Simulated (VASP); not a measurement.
# GeH (P-3m1) in VASP: a series of runs, part 2 of 2

VASP 6.6.1.

## 3. Single point, r2SCAN

Input file POSCAR:

```
GeH
1.0
    3.9475680000      0.0000000000      0.0000000000
   -1.9737840000      3.4186970000      0.0000000000
    0.0000000000      0.0000000000      5.5657620000
Ge H
2 2
Direct
    0.3333000000      0.6667000000      0.0750000000
    0.6667000000      0.3333000000      0.9250000000
    0.3333000000      0.6667000000      0.3379630000
    0.6667000000      0.3333000000      0.6620370000
```

Input file INCAR.step1:

```
SYSTEM = GeH
PREC = Accurate
ENCUT = 520
ISMEAR = 0
SIGMA = 0.1466
LREAL = .FALSE.
LASPH = .TRUE.
NELM = 80
NBANDS = 23
GGA = PE
ALGO = Normal
EDIFF = 1E-4
LWAVE = .TRUE.
LCHARG = .FALSE.
```

Input file INCAR.step2:

```
SYSTEM = GeH
PREC = Accurate
ENCUT = 520
EDIFF = 1E-6
ISMEAR = 0
SIGMA = 0.1466
LREAL = .FALSE.
LASPH = .TRUE.
NELM = 80
ALGO = Normal
ISIF = 2
LWAVE = .FALSE.
LCHARG = .FALSE.
METAGGA = R2SCAN
LMIXTAU = .TRUE.
NBANDS = 23
ISTART = 1
```

Input file KPOINTS:

```
regular mesh
0
G
  5 5 3
  0 0 0
```

Potentials or basis: VASP PAW PBE potentials, release 64 (Ge_d, H).

The run is started by

```bash
> cat potpaw_PBE.64/Ge_d/POTCAR potpaw_PBE.64/H/POTCAR > POTCAR
> cp INCAR.step1 INCAR
> mpirun -np 1 vasp_std > vasp.out
> cp INCAR.step2 INCAR
> mpirun -np 1 vasp_std > vasp.out
```

OUTCAR:

```text
SYSTEM = GeH
   PREC = Accurate
   ENCUT = 520
   EDIFF = 1E-6
   ISMEAR = 0
   LREAL = .FALSE.
   LASPH = .TRUE.
   NELM = 80
   ISIF = 2
   METAGGA = R2SCAN
   ISTART = 1

 ion  position               nearest neighbor table
   1  0.333  0.667  0.075-   3 1.46   2 2.43   2 2.43   2 2.43
   2  0.667  0.333  0.925-   4 1.46   1 2.43   1 2.43   1 2.43
   3  0.333  0.667  0.338-   1 1.46
   4  0.667  0.333  0.662-   2 1.46

  LATTYP: Found a hexagonal cell.
 ALAT       =     3.9475680000
 C/A-ratio  =     1.4099217544

  Lattice vectors:

 A1 = (   3.9475680000,   0.0000000000,   0.0000000000)
 A2 = (  -1.9737840000,   3.4186970000,   0.0000000000)
 A3 = (   0.0000000000,   0.0000000000,   5.5657620000)

Analysis of symmetry for initial positions (statically):
=====================================================================
 Subroutine PRICEL returns:
 Original cell was already a primitive cell.

 Routine SETGRP: Setting up the symmetry group for a
 hexagonal supercell.

 Subroutine GETGRP returns: Found  4 space group operations
 (whereof  4 operations were pure point group operations)
 out of a pool of 24 trial point group operations.

The static configuration has the point symmetry C_2h.

Analysis of symmetry for dynamics (positions and initial velocities):
=====================================================================
 Subroutine PRICEL returns:
 Original cell was already a primitive cell.

 Routine SETGRP: Setting up the symmetry group for a
 hexagonal supercell.

 Subroutine GETGRP returns: Found  4 space group operations
 (whereof  4 operations were pure point group operations)
 out of a pool of 24 trial point group operations.

The dynamic configuration has the point symmetry C_2h.

 Subroutine INISYM returns: Found  4 space group operations
 (whereof  4 operations are pure point group operations),
 and found     1 'primitive' translations
[... 115 lines left out ...]
   IALGO  =     38    algorithm
   IMIX   =      4    mixing-type and parameters
     AMIX     =   0.40;   BMIX     =  1.00
     AMIX_MAG =   1.60;   BMIX_MAG =  1.00
  volume/ion in A,a.u.               =      18.78       126.72
  Fermi-wavevector in a.u.,A,eV,Ry     =   1.205620  2.278291 19.776321  1.453519
  Thomas-Fermi vector in A             =   2.341311
   LORBIT       =      0    0 simple, 1 ext, 2 COOP (PROOUT), +10 PAW based schemes
   METAGGA = R2SCAN    functional components
   LHFCALC =     F    Hartree Fock is set to
   AEXX    =    0.0000 exact exchange contribution
   IVDW    =     0    specifies the selected vdW correction
   LEPSILON=     F    determine dielectric tensor
   LRPA    =     F    only Hartree local field effects (RPA)
 non-spin polarized calculation
 Gauss-broadening in eV      SIGMA  =   0.15
  energy-cutoff  :      520.00
  volume of cell :       75.11
 maximum number of plane-waves:      2049
 NGX is ok and might be reduce to    30
   NGX = 15   NGY = 15   NGZ = 21

 number of electron      30.0000023 magnetization

 Free energy of the ion-electron system (eV)
  ---------------------------------------------------
  ext. energy  EPLUGINS =         0.00000000
  ---------------------------------------------------
  free energy    TOTEN  =       -34.08208920 eV

  energy without entropy =      -34.08208920  energy(sigma->0) =      -34.08208920

 E-fermi :   1.9282     XC(G=0):  -8.4465

 val. band max:        1.1990074578   @ k =   0.0000   0.0000   0.3333
 cond. band min:       2.9601722136   @ k =   0.0000   0.0000   0.3333
 fundamental gap:      1.7611647558
 Fermi energy:         1.9282368783

 k-point     1 :       0.0000    0.0000    0.0000
  band No.  band energies     occupation
      1     -23.7318      2.00000
      2     -23.7316      2.00000
      3     -23.6470      2.00000
      4     -23.6470      2.00000
      5     -23.6331      2.00000
      6     -23.6234      2.00000
[... 613 lines left out ...]
     22      10.9315      0.00000
     23      11.2838      0.00000

------------------------ aborting loop because EDIFF is reached ----------------------------------------

  FORCE on cell =-STRESS in cart. coord.  units (eV):
  Direction    XX          YY          ZZ          XY          YZ          ZX
  --------------------------------------------------------------------------------------
  -------------------------------------------------------------------------------------
  Total        0.4901090      0.4940508      3.1975135      0.0034130     -0.0023209      0.0040201
  in kB       10.4541413     10.5382220     68.2037268      0.0728010     -0.0495063      0.0857496
  external PRESSURE =      29.7320300 kB  Pullay stress =       0.0000000 kB

 VOLUME and BASIS-vectors are now :
 -----------------------------------------------------------------------------
  energy-cutoff  :      520.00
  volume of cell :       75.11
      direct lattice vectors                 reciprocal lattice vectors
     3.947568000  0.000000000  0.000000000     0.253320525  0.146254553  0.000000000
    -1.973784000  3.418697000  0.000000000     0.000000000  0.292509105  0.000000000
     0.000000000  0.000000000  5.565762000     0.000000000  0.000000000  0.179669918

 POSITION                                       TOTAL-FORCE (eV/Angst)
 -----------------------------------------------------------------------------------
     -0.00020      2.27925      0.41743         0.004755     -0.002745     -1.806898
      1.97398      1.13945      5.14833        -0.004755      0.002745      1.806898
     -0.00020      2.27925      1.88102         0.000062     -0.000036      1.282040
      1.97398      1.13945      3.68474        -0.000062      0.000036     -1.282040
 -----------------------------------------------------------------------------------
    total drift:                               -0.000000      0.000000      0.000000

  FREE ENERGIE OF THE ION-ELECTRON SYSTEM (eV)
  ---------------------------------------------------
  free  energy   TOTEN  =       -34.0820891989 eV

  energy  without entropy=      -34.0820891989  energy(sigma->0) =      -34.08208920
```

OUTCAR.step1:

```text
SYSTEM = GeH
   PREC = Accurate
   ENCUT = 520
   ISMEAR = 0
   LREAL = .FALSE.
   LASPH = .TRUE.
   NELM = 80
[... 851 lines left out ...]
      1.97398      1.13945      5.14833        -0.004642      0.002680      1.767446
     -0.00020      2.27925      1.88102         0.000060     -0.000034      1.436381
      1.97398      1.13945      3.68474        -0.000060      0.000034     -1.436381
 -----------------------------------------------------------------------------------
    total drift:                               -0.000000      0.000000      0.000000

  FREE ENERGIE OF THE ION-ELECTRON SYSTEM (eV)
  ---------------------------------------------------
  free  energy   TOTEN  =       -15.1973636929 eV

  energy  without entropy=      -15.1973636929  energy(sigma->0) =      -15.19736369
```

OSZICAR.step1:

```text
N       E                     dE             d eps       ncg     rms          rms(c)
DAV:   1     0.230602048218E+03    0.23060E+03   -0.15688E+04  1280   0.294E+03
DAV:   2     0.206840537512E+02   -0.20992E+03   -0.19942E+03  1125   0.659E+02
DAV:   3    -0.143156220778E+02   -0.35000E+02   -0.34834E+02  1307   0.152E+02
DAV:   4    -0.158176895813E+02   -0.15021E+01   -0.15016E+01  1251   0.375E+01
DAV:   5    -0.158471326088E+02   -0.29443E-01   -0.29442E-01  1314   0.569E+00    0.573E+00
DAV:   6    -0.153928094897E+02    0.45432E+00   -0.14058E-01  1521   0.333E+00    0.322E+00
DAV:   7    -0.151908723392E+02    0.20194E+00   -0.40825E-01  1296   0.426E+00    0.445E-01
DAV:   8    -0.151950820590E+02   -0.42097E-02   -0.53071E-02  1350   0.238E+00    0.222E-01
DAV:   9    -0.151963270727E+02   -0.12450E-02   -0.62985E-03  1174   0.595E-01    0.111E-01
DAV:  10    -0.151972543656E+02   -0.92729E-03   -0.87904E-04  1066   0.219E-01    0.415E-02
DAV:  11    -0.151973564311E+02   -0.10207E-03   -0.16428E-04  1010   0.114E-01    0.107E-02
DAV:  12    -0.151973636929E+02   -0.72617E-05   -0.32511E-05   932   0.546E-02
   1 F= -.15197364E+02 E0= -.15197364E+02  d E =-.125333E-12
```

Wall time 2.8 min (1 thread of AMD EPYC 7R13 (Zen 3), shared host); peak memory 0.17 GiB.

What came out:

```
Free energy            : -34.0821 eV
Pressure               : 3.0 GPa
Largest force          : 1.807 eV/Å
Band gap on the k mesh : 1.76 eV, direct
```

Forces in eV/Å, atoms in the order of the input:
```
Ge   0.005 -0.003 -1.807
Ge  -0.005  0.003  1.807
H    0.000  0.000  1.282
H    0.000  0.000 -1.282
```

Levels at points of the mesh, in eV from the valence-band top:
```csv
k point,band 13,band 14,band 15,band 16,band 17,band 18
"(0.00, 0.00, 0.00)",-3.89,-0.03,-0.02,1.92,4.29,4.30
```

Caveat: the PAW data sets were made with another functional, which shifts forces and pressure a little; an odd mesh through Γ misses points on the zone boundary, where band edges often lie. r2SCAN opens gaps a little over a GGA but as a rule still falls short of measured ones.
